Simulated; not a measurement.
Energy ranking of BeB₃ structures

Computed with DFT PBE, scalar-relativistic, plane waves, PAW. Settings: cutoff 420 eV, Γ-centred meshes spaced at most about 0.3 Å⁻¹, and about 0.25 Å⁻¹ or finer for metals (2π included), Gaussian smearing. No spin polarisation.

Energies over the elements count from the elements' standard structures at the same level, with no fitted energy shifts.

Temperature and zero-point effects are left out. Only the structures computed here compete, so a lower one can exist.

Invented guesses were relaxed alike, and ends that match in structure were merged. ΔE counts from the first row. Coordination counts B atoms around Be (those within 1.25 times the shortest such distance or 1.15 times the sum of covalent radii; a plus sign parts nearer from farther groups; the shortest distance is added where it is long for a bond). The ends were matched against large subsets of the Crystallography Open Database and the Materials Project, so a missing match doesn't prove that a structure is unreported.

| # | reached from | type and space group | atoms | Å³/atom | coordination | ΔE (meV/atom) | gap on mesh (eV) | in databases |
| --- | --- | --- | --- | --- | --- | --- | --- | --- |
| 1 | a relaxed cell, shaken at random and relaxed again | Pm (No. 6) | 8 | 9.5 | Be 8 | 0 | 0.00 | no match |
| 2 | random cell with space group P3 | P-6m2 (No. 187) | 4 | 8.8 | Be 6 | 380 | 0.00 | no match |
| 3 | AlF3 type (R-3c) | R-3c (No. 167) | 8 | 6.7 | Be 6 | 402 | 0.00 | no match |
| 4 | CeTl3 type (Pm-3m) | Cu3Au (L1_2), Pm-3m (No. 221) | 4 | 6.2 | Be 12 | 663 | 0.00 | no match |
| 5 | Li3N type (P6/mmm) | anti-Li3N, P6/mmm (No. 191) | 4 | 9.1 | Be 6+2 | 1030 | 0.00 | no match |
| 6 | random cell | Fd-3m (No. 227) | 8 | 12.2 | Be 16+6 from 3.0 Å | 1173 | 0.00 | no match |

The lowest: Space group Pm (No. 6), monoclinic, a = 4.728 Å, b = 3.089 Å, c = 5.290 Å, β = 99.0°. Be on its first site has 1 B at 1.81 Å and 7 B at 1.93–2.08 Å; Be on its second site has 8 B at 1.96–2.12 Å; B on a site of symmetry 1 is surrounded by 2 B at 1.53–1.56 Å, 2 B at 1.82–1.84 Å and 2 Be at 1.98–2.07 Å; B on a site of symmetry m is surrounded by 2 B at 1.75 Å, 1 B at 1.88 Å and 3 Be at 1.93–1.96 Å; B on a second site of symmetry m is surrounded by 5 B at 1.73–1.84 Å and 3 Be at 2.08–2.12 Å; 2 more sites not described. Its energy over the elements is +0.20 eV/atom. It can't be a ground state, since the elements alone are lower. An observed structure of this formula, if there is one, may be missing.

```yaml
crystal:
  lattice:
    - [4.72830, 0.00000, 0.00000]
    - [0.00000, 3.08917, 0.00000]
    - [-0.83129, 0.00000, 5.22449]
  atoms:
    - { symbol: Be, position: [0.18137, 0.50000, 0.48225] }
    - { symbol: Be, position: [0.81617, 0.00000, 0.95094] }
    - { symbol: B, position: [0.42252, 0.25279, 0.78926] }
    - { symbol: B, position: [0.42252, 0.74721, 0.78926] }
    - { symbol: B, position: [0.99665, 0.00000, 0.31068] }
    - { symbol: B, position: [0.08605, 0.50000, 0.85203] }
    - { symbol: B, position: [0.99507, 0.50000, 0.15559] }
    - { symbol: B, position: [0.07967, 0.00000, 0.67006] }
```

The second: Space group P-6m2 (No. 187), hexagonal, a = 3.448 Å, c = 3.406 Å. Be is surrounded by 6 B at 1.97 Å; B has 4 B at 1.72–1.73 Å and 2 Be at 1.97 Å. Counting B atoms around Be, the first has Be 8 and the second has Be 6. The first and the second both hold B–B nets. Cells relaxed within their symmetry can be saddle points.

Space group P-6m2 (No. 187). a = 3.448 Å, b = 3.448 Å, c = 3.406 Å, α = 90.00°, β = 90.00°, γ = 120.00°
| atom | site | symmetry | x | y | z |
| --- | --- | --- | --- | --- | --- |
| Be | 1b | -6m2 | 0.0000 | 0.0000 | 0.5000 |
| B | 3j | mm2 | 0.8334 | 0.6669 | 0.0000 |

Some structure types and database cells were kept out of the candidates from the start, so a known form may be missing.
